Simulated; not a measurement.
These are results of an electronic-structure code, DFT PBE, scalar-relativistic, plane waves, PAW, not measurements. Settings: cutoff 420 eV, Γ-centred meshes spaced at most about 0.3 Å⁻¹, and about 0.25 Å⁻¹ or finer for metals (2π included), Gaussian smearing. Collinear spin in cells that started with moments and kept them past the coarse steps, no spin elsewhere.

Temperature and zero-point effects are left out. All come from trial cells, and lower structures may exist.

Task: Which of these relaxed structures of CaCoC6N6 is the lowest in energy?
1.

```
Ca Co C N
1.0
     0.00000    5.63803    5.63803
     5.63803    0.00000    5.63803
     5.63803    5.63803    0.00000
Ca Co C N
1 1 6 6
Cartesian
  0.0000 0.0000 0.0000
  5.6380 5.6380 5.6380
  2.5960 5.6380 5.6380
  5.6380 2.5960 5.6380
  5.6380 5.6380 2.5960
  8.6801 5.6380 5.6380
  5.6380 8.6801 5.6380
  5.6380 5.6380 8.6801
  3.7674 5.6380 5.6380
  5.6380 3.7674 5.6380
  5.6380 5.6380 3.7674
  7.5086 5.6380 5.6380
  5.6380 7.5086 5.6380
  5.6380 5.6380 7.5086
```

2.

```
Ca Co C N
1.0
     0.00000    5.50636    5.50636
     5.50636    0.00000    5.50636
     5.50636    5.50636    0.00000
Ca Co C N
1 1 6 6
Direct
  0.50000 0.50000 0.50000
  0.00000 0.00000 0.00000
  0.82887 0.17113 0.17113
  0.17113 0.82887 0.17113
  0.17113 0.17113 0.82887
  0.17113 0.82887 0.82887
  0.82887 0.17113 0.82887
  0.82887 0.82887 0.17113
  0.72295 0.27705 0.27705
  0.27705 0.72295 0.27705
  0.27705 0.27705 0.72295
  0.27705 0.72295 0.72295
  0.72295 0.27705 0.72295
  0.72295 0.72295 0.27705
```

Result: 2. It has space group Fm-3m (No. 225); the next, 1, with space group Fm-3m (No. 225), lies 0.30 eV/atom higher. Largest moments: 2 0.7 μB, 1 0.7 μB. The shortest distance is 1.17 Å (C–N) in the lowest and 1.17 Å (C–N) in the next. Even the lowest lies +0.18 eV/atom against the elements.

In such compounds of Co a zero gap at this level may well be an artefact, since no Hubbard U is applied. The magnetic state reached may not be the lowest. Cells relaxed within their symmetry can be saddle points. Some structure types and database cells were kept out of the candidates from the start, so a known form may be missing.

Timing: of two of the runs behind this (PBE cell relaxation; inputs of 14 atoms), the shorter took 59 s of wall time and the longer 2.3 min, on one thread of Intel Xeon 6975P-C (Granite Rapids) or Intel Xeon Platinum 8488C (Sapphire Rapids). Launch command: `dft run input.yaml --threads 1 --pin off --max-ram 2560MiB --backend cpu --events-out ev --progress --plain --runs-dir out`. The hosts were shared with other jobs. The program was a development build.
